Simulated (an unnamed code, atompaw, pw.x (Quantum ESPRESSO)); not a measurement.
**pw.x on bcc Al: one setting changed**

Potential: PAW, atompaw 4.2.0.5, PBE; core [Ne], reference 3s1.5 3p1.5; waves: 3s (bound): rc 2.50 bohr; 3s channel at 0.25 Ry: rc 2.50 bohr; 3p (bound): rc 2.00 bohr; 3p channel at 1.65 Ry: rc 2.50 bohr; 3d channel at 0.2 Ry: rc 2.50 bohr; 3d channel at 1.15 Ry: rc 2.50 bohr; local part: troulliermartins scheme with l = 3 at 0.5 Ry, radius 1.14 bohr; core correction: smooth core density matched at 1.80 bohr; augmentation: besselshape compensation charge, radius 2.50 bohr; PAW radius 2.50 bohr; waves and projectors: custom polynom2 7 10 vanderbiltortho.

The reference run (k-mesh 14³, cutoffs 40/400 Ry, Fermi–Dirac 0.01 Ry, mixing_beta 0.4, conv_thr 1e-9, no spin) gives -0.34 GPa at 16.945 Å³/atom, where all-electron LAPW gives 0.07 GPa. This run, with its own iteration cap, changes degauss to 1e-05, a wrong or extreme entry chosen on purpose.

```
&control
  calculation='scf', prefix='x', pseudo_dir='./', outdir='./tmp', tstress=.true., disk_io='none'
/
&system
  ibrav=0, nat=1, ntyp=1, ecutwfc=40, ecutrho=400, nbnd=8,
  occupations='smearing', smearing='fd', degauss=1e-05
/
&electrons
  conv_thr=1e-09, mixing_beta=0.4, electron_maxstep=70
/
ATOMIC_SPECIES
Al 1.0 Al.UPF
CELL_PARAMETERS angstrom
  -1.61805716 1.61805716 1.61805716
  1.61805716 -1.61805716 1.61805716
  1.61805716 1.61805716 -1.61805716
ATOMIC_POSITIONS crystal
Al 0.0000 0.0000 0.0000
K_POINTS automatic
14 14 14 0 0 0
```

```bash
pw.x < Al.scf.in > Al.scf.out
```

Question: How does the run end?

Answer: It converges in 13 iterations; the free energy moves by +13.0 meV/atom and the pressure by +0.14 GPa. With next to no smearing the run approaches the zero-width result on this mesh, which converges more slowly with k-points.

```
Message from routine setup:
     using ibrav=0 with symmetry is DISCOURAGED, use correct ibrav instead
     lattice parameter (alat)  =       5.2961  a.u.
     unit-cell volume          =     114.3505 (a.u.)^3
     number of electrons       =         3.00
     number of Kohn-Sham states=            8
     kinetic-energy cutoff     =      40.0000  Ry
     charge density cutoff     =     400.0000  Ry
     scf convergence threshold =      1.0E-09
     Exchange-correlation= SLA PW PBX PBC
     number of k points=   104  Fermi-Dirac smearing, width (Ry)=  0.0000
     iteration #  1     ecut=    40.00 Ry     beta= 0.40
     c_bands:  1 eigenvalues not converged
     c_bands:  1 eigenvalues not converged
     c_bands:  1 eigenvalues not converged
     [... 62 repeated lines left out ...]
     total energy              =     -39.51266826 Ry
     estimated scf accuracy    <       0.00054575 Ry
     iteration #  2     ecut=    40.00 Ry     beta= 0.40
     [... 5 repeated lines left out ...]
     total energy              =     -39.52863466 Ry
     estimated scf accuracy    <       0.00264943 Ry
     iteration #  3     ecut=    40.00 Ry     beta= 0.40
     total energy              =     -39.50337433 Ry
     estimated scf accuracy    <       0.00316994 Ry
     [... 7 iterations left out ...]
     iteration # 11     ecut=    40.00 Ry     beta= 0.40
     total energy              =     -39.50373521 Ry
     estimated scf accuracy    <          5.1E-09 Ry
     iteration # 12     ecut=    40.00 Ry     beta= 0.40
     total energy              =     -39.50373521 Ry
     estimated scf accuracy    <          1.6E-09 Ry
     iteration # 13     ecut=    40.00 Ry     beta= 0.40
     the Fermi energy is     7.6905 ev
!    total energy              =     -39.50373521 Ry
     estimated scf accuracy    <          4.0E-10 Ry
     smearing contrib. (-TS)   =      -0.00000023 Ry
     The total energy is F=E-TS. E is the sum of the following terms:
     one-electron contribution =       3.11625987 Ry
     hartree contribution      =       0.00308863 Ry
     xc contribution           =      -1.94044237 Ry
     ewald contribution        =      -5.35586600 Ry
     one-center paw contrib.   =     -35.32677512 Ry
     convergence has been achieved in  13 iterations
          total   stress  (Ry/bohr**3)                   (kbar)     P=       -1.98
     Message from routine punch:
     Nothing written, as per user request (disk_io='none')
```

The run took about 14 s on one core of a shared host (Intel(R) Xeon(R) 6975P-C, 192 threads, 756 GiB, load 136).

The version of Quantum ESPRESSO was 7.5.
